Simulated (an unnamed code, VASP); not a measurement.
**TiTe2: VASP beside the unnamed code**

```
Ti Te
1.0
     3.68709    0.00000    0.00000
    -1.84354    3.19311    0.00000
     0.00000    0.00000   32.00000
Ti Te
1 2
Direct
  0.00000 0.00000 0.50000
  0.33333 0.66667 0.55600
  0.33333 0.66667 0.44400
```

The cell was built by a generator and needn't be a form met in nature.

Alike in both runs: functional PBE; dispersion D3(BJ); k mesh 12 × 12 × 1; occupations gaussian, width 0.01 eV; no spin polarisation.

The unnamed code relaxed the structure, and its values are those at the end. VASP's run is a single point on that final structure, the one shown.

```csv
,VASP,unnamed code
version,VASP 6.6.1,unnamed code
potentials or method,"VASP PAW PBE potentials, release 64 (Ti_sv, Te)","scalar-relativistic, plane waves, PAW"
plane-wave cutoff (eV),520,420
valence electrons in the cell,24,44
```

The unnamed code gave:

```
gap on the k mesh at the Fermi level (eV) : 0.06
least direct gap on the mesh (eV)         : 0.39
rms of the force components (eV/Å)        : 0.001
```

Task: What did VASP give for the same quantities?

Result: gap on the k mesh at the Fermi level (eV): 0.06; least direct gap on the mesh (eV): 0.39; rms of the force components (eV/Å): 0.009.

The two sets of potentials don't hold the same shells in valence.

Caveats: spin-orbit coupling is left out, which moves the levels of the heavy elements.
